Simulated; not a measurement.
Structure: a 6-atom cell of ZrTiO₄ built on tetragonal HfO2 (relaxed group P-4m2), at its r2SCAN minimum. The symmetry is P-4m2 (No. 115, tetragonal); conventional cell a = 3.490 Å, c = 5.208 Å, 10.58 Å³ an atom. Ti has 8 O at 1.95–2.37 Å; Zr has 8 O at 2.01–2.46 Å; O has 2 Ti at 1.95 Å and 2 Zr at 2.46 Å; O has 2 Zr at 2.01 Å and 2 Ti at 2.37 Å.

3 runs of the program on this cell differ in the functional (and in the settings that go with it). Levels are in eV from each run's valence top; v1 is the last filled band, c1 the first empty one.

Run A, mean stress -2.9 GPa (compression positive):

| point | v2 | v1 | c1 | c2 |
| --- | --- | --- | --- | --- |
| Γ | -0.06 | -0.06 | 3.95 | 4.97 |
| X | -0.24 | -0.21 | 4.14 | 4.99 |
| M | -0.78 | -0.78 | 4.35 | 5.05 |
| Z | 0.00 | 0.00 | 4.00 | 5.08 |

Run B, mean stress -2.9 GPa (compression positive):

| point | v2 | v1 | c1 | c2 |
| --- | --- | --- | --- | --- |
| Γ | -0.06 | -0.06 | 4.70 | 5.74 |
| X | -0.25 | -0.22 | 4.90 | 5.75 |
| M | -0.79 | -0.79 | 5.11 | 5.81 |
| Z | 0.00 | 0.00 | 4.75 | 5.85 |

Run C, mean stress +4.7 GPa (compression positive):

| point | v2 | v1 | c1 | c2 |
| --- | --- | --- | --- | --- |
| Γ | -0.06 | -0.06 | 2.43 | 3.38 |
| X | -0.21 | -0.17 | 2.64 | 3.50 |
| M | -0.75 | -0.75 | 2.78 | 3.61 |
| Z | -0.01 | -0.01 | 2.47 | 3.46 |

Q: Match the runs to PBE, HSE06, PBE0.

A: A is HSE06, B is PBE0, C is PBE. In order of the gap: PBE 2.43, HSE06 3.95, PBE0 4.70 eV.

Values at 0 K without nuclear motion; spin polarisation is off, and the phase may be a hypothetical one.

The stress of a hybrid is loosely converged in these runs.

The meshes of the hybrids are coarse, so their gaps aren't converged to the digits shown.

Wall times with 6 atoms in the input: PBE band structure, 5.1 s; PBE relaxation, 14 s; r2SCAN relaxation, 21 s; PBE0 single point, 45 s; HSE06 single point, 46 s. They ran on 4 threads of Arm Neoverse V2. Launch command: `dft run input.yaml --threads 4 --pin off --max-ram 6451MiB --backend cpu --events-out ev --progress --plain --runs-dir out`. This isn't a like-for-like benchmark. The hosts were shared, and the program was a development build.
